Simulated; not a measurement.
**WO3 at a changed volume: Quadrupolar parameters**

The cell is a measured structure from the Crystallography Open Database (COD), relaxed with PBE at fixed cell and then changed (volume scaled by 1.06).

```yaml
crystal:
  lattice:
    - [7.44113, 0.00000, 0.00000]
    - [-3.72057, 6.44421, 0.00000]
    - [0.00000, 0.00000, 3.97547]
  atoms:
    - { symbol: W, position: [0.50000, 0.00000, 0.00000] }
    - { symbol: W, position: [0.50000, 0.50000, 0.00000] }
    - { symbol: W, position: [0.00000, 0.50000, 0.00000] }
    - { symbol: O, position: [0.50000, 0.00000, 0.50000] }
    - { symbol: O, position: [0.50000, 0.50000, 0.50000] }
    - { symbol: O, position: [0.00000, 0.50000, 0.50000] }
    - { symbol: O, position: [0.21157, 0.42313, 0.00000] }
    - { symbol: O, position: [0.78843, 0.21157, 0.00000] }
    - { symbol: O, position: [0.57687, 0.78843, 0.00000] }
    - { symbol: O, position: [0.78843, 0.57687, 0.00000] }
    - { symbol: O, position: [0.21157, 0.78843, 0.00000] }
    - { symbol: O, position: [0.42313, 0.21157, 0.00000] }
```

Sites (sets of like atoms) are named by element and the number of their first atom in this list.

All values are calculated (DFT, PBE, plane waves and PAW (field gradients read without the response of the frozen cores, which leaves them typically 4 to 6 % off), scalar-relativistic, 420 eV cutoff, Γ-centred 4×4×6 k-points, Fermi–Dirac smearing 0.02 eV), not measured.

Conventions: |V_zz| ≥ |V_yy| ≥ |V_xx|, η = (V_xx − V_yy)/V_zz, C_Q = eQV_zz/h. Directions are in the Cartesian axes of the cell vectors above, for the atom listed; none is given where the gradient is under 0.02 or η is above 0.95.

(1) Which values are expected at the nuclei?

Results:

(1) 

```tsv
site	first atom	first shell	V_zz (10²¹ V/m²)	η	direction of V_zz (x, y, z)
W	1	6 O at 1.93–1.99 Å	17.35	0.56	0.00 0.00 1.00
O4	4	2 W at 1.99 Å, angle 180°	5.37	0.00	0.00 0.00 1.00
O7	7	2 W at 1.93 Å, angle 150°	2.89	0.15	1.00 0.00 0.00
```

At O4 V_zz points along the line of its two bonds (within 1°). At O7 V_zz runs parallel to the line that joins its two neighbours (within 1°).

Without spin–orbit coupling the gradients at and beside W can be off by some per cent, at some sites by more. At this changed cell the PBE pressure is -9 GPa. The atoms aren't relaxed in the changed cell (largest force 0.6 eV/Å).

The run took 12 s of wall time (12 s of CPU time) and 0.53 GiB at its peak, on 1 thread of Intel Xeon Platinum 8259CL CPU @ 2.50GHz (Skylake/Cascade Lake) (x86_64; 16 cores open to the job, memory cap 3.0 GiB, no GPU), a shared host with a load of 0.3 a core.
